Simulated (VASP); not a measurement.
Crystal: TlGa.

```
Tl Ga
1.0
     0.00000    3.02488    3.02488
     3.02488    0.00000    3.02488
     3.02488    3.02488    0.00000
Tl Ga
1 1
Cartesian
  0.0000 0.0000 0.0000
  3.0249 3.0249 3.0249
```

The cell was built by a generator and needn't be a form met in nature.

| Item | Value |
| --- | --- |
| Program | VASP 6.6.1 |
| Task | relaxation of cell and atoms |
| Functional | r2SCAN |
| Dispersion | D3(BJ) |
| Potentials or basis | VASP PAW PBE potentials, release 64 (Tl_d, Ga_d) |
| Cutoff | 600 eV |
| k mesh | 8 × 8 × 8 |
| Occupations | methfessel-paxton, width 0.1 eV |
| Spin | no spin polarisation |

At the start: pressure -3.3 GPa; volume 27.68 Å³/atom.

How do energy, volume and symmetry change on relaxing?

Over 3 steps the energy falls by 33.0 meV/atom and the volume is 24.88 Å³/atom (-10.1 %); space group Fm-3m (No. 225, to 0.05 Å).

The path:
```
step  energy change (eV)  largest force (eV/Å)  pressure (GPa)  volume (Å³)
   1              0.0000                0.0000           -3.33        55.35
   2             -0.0627                0.0000           -0.91        50.88
   3             -0.0661                0.0000           -0.03        49.76
```

Final structure:
```
Tl Ga
1.0
     0.00000    2.91938    2.91938
     2.91938    0.00000    2.91938
     2.91938    2.91938    0.00000
Tl Ga
1 1
Direct
  0.00000 0.00000 0.00000
  0.50000 0.50000 0.50000
```

Caveat: the PAW data sets were made with another functional, which shifts forces and pressure a little; pairwise dispersion overbinds metals, which lowers pressure and volume.

The r2SCAN+D3(BJ) cell relaxation behind this (2 atoms in its input) took 4.3 min of wall time on one MPI rank of Intel Xeon Platinum 8375C (Ice Lake). Command: `mpirun -np 1 vasp_std > vasp.out`. The host was shared, so the time is rough.
